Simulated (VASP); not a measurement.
Wanted: the native input for a VASP 6.6.1 run.

```yaml
Task: relaxation of cell and atoms
Functional: PBE
Dispersion: D3(BJ)
Potentials_or_basis: VASP PAW PBE potentials, release 64 (Ge_d, H)
Cutoff: 600 eV
k_mesh: 9 × 9 × 1
Occupations: gaussian, width 0.03 eV
Spin: no spin polarisation
Further_INCAR_settings: ALGO = Normal; EDIFF = 1e-07; IBRION = 2; EDIFFG = -0.005; NSW = 90; ISIF = 3
```

The structure of GeH lies in POSCAR:

```
GeH                                     
1.0
    4.0410453272     -0.0000000000      0.0000000000
   -2.0205226636      3.4996479085      0.0000000000
    0.0000000000      0.0000000000     21.8200000000
  Ge              H             
     2     2
Direct
     0.3333333300000021    0.6666666699999979    0.5170226343063060
     0.6666666699999979    0.3333333300000021    0.4829773656936940
     0.3333333300000021    0.6666666699999979    0.5879538880101689
     0.6666666699999979    0.3333333300000021    0.4120461119898311
```

The cell was built by a generator and needn't be a form met in nature.

These files were run (other wordings do the same):

INCAR

```
SYSTEM = GeH
PREC = Accurate
ENCUT = 600
EDIFF = 1E-7
ISMEAR = 0
SIGMA = 0.03
LREAL = .False.
LASPH = .True.
NELM = 80
ALGO = Normal
ISIF = 3
LWAVE = .False.
LCHARG = .False.
GGA = PE
IVDW = 12
IBRION = 2
NSW = 90
EDIFFG = -0.005
LATTICE_CONSTRAINTS = .TRUE. .TRUE. .FALSE.
KPAR = 4
```

KPOINTS

```
regular mesh
0
Gamma
  9 9 1
  0 0 0
```

Potentials or basis: VASP PAW PBE potentials, release 64 (Ge_d, H).

Run with:

```bash
$ cat potpaw_PBE.64/Ge_d/POTCAR potpaw_PBE.64/H/POTCAR > POTCAR
$ mpirun -np 4 vasp_std > vasp.out
```

It gave:

```yaml
Energy_gained_by_relaxing: 0.0 meV/atom
Ionic_steps: 3
Band_gap_on_the_k_mesh: 1.12 eV, direct
Dispersion_energy_per_atom: -0.084 eV
```

Run time: 48 s on 4 MPI ranks on Intel(R) Xeon(R) 6975P-C (Granite Rapids), with other jobs on the host, peak memory 0.52 GiB a rank.
